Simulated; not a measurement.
Phonon dispersion of AgI

The calculation used DFT PBE, scalar-relativistic, plane waves, PAW. Settings: 420 eV plane-wave cutoff, Γ-centred 6×6×6 mesh, fixed occupations. No spin polarisation. Phonons by linear response, acoustic sum rule imposed.

Equilibrium structure at this level:
```
Ag I
1.0
     2.34376    1.35317    3.82672
    -2.34376    1.35317    3.82672
     0.00000   -2.70634    3.82672
Ag I
1 1
Cartesian
  0.0000 0.0000 0.0003
  0.0000 0.0000 8.6098
```

The cell was relaxed from a distorted copy of a database structure. Spin–orbit coupling is left out, which matters for heavy elements.

Force constants from linear response on a 3×3×3 q mesh.

(1) Is the structure dynamically stable on the q mesh?

(2) Give the frequencies (cm⁻¹) at the zone-boundary points of high symmetry (interpolated where a point lies off the q mesh).

## Answers

(1) Yes, on this mesh: no mode is imaginary.

(2)
```
point                  q           frequencies
    X  0.500 0.500 0.000  30 30 84 101 104 104
    U  0.625 0.625 0.250   28 33 80 98 102 108
    K  0.750 0.375 0.375   28 33 80 98 102 108
    L  0.500 0.500 0.500    24 24 71 96 96 110
    W  0.750 0.500 0.250   29 33 81 96 105 107
```

Run time: the PBE phonon run behind this took 18 min (wall time) on one thread of Intel Xeon at 2.5 GHz (Skylake/Cascade Lake), with a peak memory of 1.1 GiB. Command: `dft run input.yaml --threads 1 --pin off --max-ram 2560MiB --backend cpu --events-out ev --progress --plain --runs-dir out`. The host was shared with other jobs. The program was a development build.
